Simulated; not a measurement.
## LuCo$_{2}$Si$_{2}$ single point

Input file of the program:

```yaml
crystal:
  lattice:
    - [0.0, 3.996549, 0.0]
    - [3.996549, 0.0, 0.0]
    - [1.998274, 1.998274, -4.849641]
  atoms:
    - { symbol: Si, position: [0.37, 0.37, 0.26] }
    - { symbol: Si, position: [0.63, 0.63, 0.74] }
    - { symbol: Lu, position: [0.0, 0.0, 0.0] }
    - { symbol: Co, position: [0.75, 0.25, 0.5] }
    - { symbol: Co, position: [0.25, 0.75, 0.5] }
  symmetry: { tolerance: 0.0003 }
kpoints:
  mp_grid: { grid: [9, 9, 9], shift: [0, 0, 0] }
  band_path:
    path:
      - [0.0, 0.0, 0.0]
      - [0.5, 0.5, 0.5]
      - [0.5, 0.5, 0.25]
      - [0.0, 0.5, 0.0]
      - [0.0, 0.0, 0.0]
      - [0.0, 0.0, -0.5]
      - [0.0, 0.4151091, -0.29244545]
      - [0.0, 0.5848909, 0.29244545]
      - [0.0, 0.0, 0.0]
      - [0.5, 0.5, 0.5]
      - [0.4151091, 0.5848909, 0.5]
    npoints: 6
magnetization:
  spin_polarized: false
scf:
  occupations: { method: fermi_dirac, width: 0.0167 }
  lower_state_search: "off"
  max_iter: 200
hamiltonian:
  pseudopotentials: { kind: paw }
  xc: pbe
basis:
  ecutwfc: 420
  fft_grid_basis: typed
output:
  forces: true
  stress: true
  eigenvalues: true
  bader: true
  populations: true
  elf: true
  write_potential: true
  volumetric_format: npy
  dos:
    e_range: [-12, 8]
    de: 0.05
    projected: { site_lists: { Co: [Co], Lu: [Lu], Si: [Si] } }
checkpoint:
  read: saved_state
```

The run starts from an earlier solution of this cell. 

Output (shortened):

```
SCF iter   1: F=—  Δρ=1.87e-3  dr2=2.13e-3
SCF iter   2: F=—  Δρ=8.53e-4  dr2=7.93e-4
SCF iter   3: F=—  Δρ=2.51e-4  dr2=6.17e-5
SCF iter   4: F=—  Δρ=1.81e-4  dr2=3.30e-5
SCF iter   5: F=—  Δρ=5.61e-5  dr2=4.48e-6
SCF iter   6: F=—  Δρ=2.16e-5  dr2=3.56e-7
SCF iter   7: F=-26260.1256 eV  Δρ=9.81e-6  dr2=9.61e-8
Free energy (F): -26260.1256 eV
Harris-Foulkes:  -26260.1256 eV  (|F-HF|=7.21e-8)
Internal energy: -26260.1227 eV  (E = F + TS)
E sigma→0 (E₀):  -26260.1242 eV
Entropy (-TS):   -0.0029 eV (-0.588 meV/atom)
Fermi energy:    14.0694 eV
--- Per-component energies (eV) ---
  E_band       = -566.7764
  E_kinetic    = 1410.3339
  E_local      = -14240.7270  (includes V_loc(G=0)·N_el)
  E_nonlocal   = 1534.3868
  E_hartree    = 6062.2368
  E_xc         = -648.5686
  E_vxc        = -764.8978  (∫ρ·V_xc dr)
  E_paw        = -11430.1265  (= ΣΔE_a)
  E_vpaw       = -630.3680  (= ΣTr[D̂ρ^β])
  E_aug_tail   = 0.0002  (compensation charges beyond the density's cutoff)
  E_ewald      = -8947.6583
  E_smearing   = -0.0029  (= −TS)
--- Stress (GPa, compression-positive) ---
      -12.2413       0.0000       0.0000
        0.0000     -12.2413       0.0000
        0.0000       0.0000      -7.6360
  P = ⅓ Tr σ = -10.7062 GPa (-107.062 kbar)
--- Bader charges: 5 sites ---
  site symbol  charge [e]  shift [e]
     0     Si     -0.3032     0.0012
     1     Si     -0.3031     0.0012
     2     Lu      1.6669     0.0000
     3     Co     -0.5303     0.0012
     4     Co     -0.5303     0.0012
```

Origin: a known structure type with other elements, at an estimated volume, so it need not be a known compound. Caveats: no spin polarisation, so a magnetic state may lie lower.

Cost: the run behind this (5 atoms in its input) took 69 s of wall time on one thread (processor not recorded). The program was a development build.
